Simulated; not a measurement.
GaB3Sb4 as one 8-atom ordering on the zincblende lattice, 8 atoms and 82 valence electrons in a cell of about 165 Å³, was run 6 times in a plane-wave code, each time on 4 threads of Arm Neoverse V2, with other jobs on the host.

```tsv
run	k mesh	irreducible k	cutoff (eV)	plane waves	bands	SCF iterations	wall time	peak host memory (GiB)
relaxation, PBE	6×4×4	28	420	3315	50	43	?	?
relaxation, r2SCAN	6×4×4	28	500	4201	50	40	?	?
bands, PBE	6×4×4	28	420	3235	47	8	22 s	0.77
single point, r2SCAN	6×4×4	28	500	4201	47	8	15 s	0.82
single point, HSE06	4×2×2	9	420	3235	47	34	96 s	1.7
single point, PBE+SOC	6×4×4	28	420	3235	94	10	?	?
```

(1) What time and memory did the runs marked ? need?

## Answers

(1)
```
                  run  wall time  peak host memory (GiB)
single point, PBE+SOC       67 s                     1.9
   relaxation, r2SCAN       75 s                    0.87
      relaxation, PBE       46 s                    0.59
```

Only the levels marked +SOC include spin-orbit coupling.
